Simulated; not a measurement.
All numbers below come from an electronic-structure code, DFT PBE, scalar-relativistic, plane waves, PAW, and for the lanthanide a 4f-in-core norm-conserving potential. Settings: cutoff 770 eV, Γ-centred meshes spaced at most about 0.3 Å⁻¹, and about 0.25 Å⁻¹ or finer for metals (2π included), Gaussian smearing. No spin polarisation.

All energies are static (0 K, no zero-point motion).

**Question.** Which of these relaxed structures of Er4Se is the lowest in energy?
A.

```cif
data_structure
_symmetry_space_group_name_H-M 'Im-3m'
_symmetry_Int_Tables_number 229
_cell_length_a 6.7177
_cell_length_b 6.7177
_cell_length_c 6.7177
_cell_angle_alpha 90.000
_cell_angle_beta 90.000
_cell_angle_gamma 90.000
_cell_volume 303.15
loop_
_atom_site_label
_atom_site_type_symbol
_atom_site_symmetry_multiplicity
_atom_site_Wyckoff_symbol
_atom_site_fract_x
_atom_site_fract_y
_atom_site_fract_z
_atom_site_occupancy
Er1 Er 8 c 0.25000 0.25000 0.25000 1
Se1 Se 2 a 0.00000 0.00000 0.00000 1
```

B.

```cif
data_structure
_symmetry_space_group_name_H-M 'P4/mmm'
_symmetry_Int_Tables_number 123
_cell_length_a 3.5039
_cell_length_b 3.5039
_cell_length_c 11.8230
_cell_angle_alpha 90.000
_cell_angle_beta 90.000
_cell_angle_gamma 90.000
_cell_volume 145.16
loop_
_atom_site_label
_atom_site_type_symbol
_atom_site_symmetry_multiplicity
_atom_site_Wyckoff_symbol
_atom_site_fract_x
_atom_site_fract_y
_atom_site_fract_z
_atom_site_occupancy
Er1 Er 2 h 0.50000 0.50000 0.64438 1
Er2 Er 2 g 0.00000 0.00000 0.14917 1
Se1 Se 1 c 0.50000 0.50000 0.00000 1
```

C.

```cif
data_structure
_symmetry_space_group_name_H-M 'R-3m:H'
_symmetry_Int_Tables_number 166
_cell_length_a 6.2028
_cell_length_b 6.2028
_cell_length_c 17.6927
_cell_angle_alpha 90.000
_cell_angle_beta 90.000
_cell_angle_gamma 120.000
_cell_volume 589.51
loop_
_atom_site_label
_atom_site_type_symbol
_atom_site_symmetry_multiplicity
_atom_site_Wyckoff_symbol
_atom_site_fract_x
_atom_site_fract_y
_atom_site_fract_z
_atom_site_occupancy
Er1 Er 9 e 0.50000 0.00000 0.00000 1
Er2 Er 3 b 0.33333 0.66667 0.16667 1
Se1 Se 3 a 0.00000 0.00000 0.00000 1
```

**Answer.** B. The next of these, A, lies 0.31 eV/atom higher. Forms: B P4/mmm; A Im-3m; C R-3m. Counting Er atoms around Se (those within 1.25 times the shortest such distance or 1.15 times the sum of covalent radii, 1.27 where that leaves under three): B has Se 8; A has Se 8; C has Se 6. All come from invented guesses.

Cells relaxed within their symmetry can be saddle points. Some candidate types were left out of the draw beforehand, so a known form may be missing.

The lanthanide is trivalent by construction, without f bands, f moments or other valences.
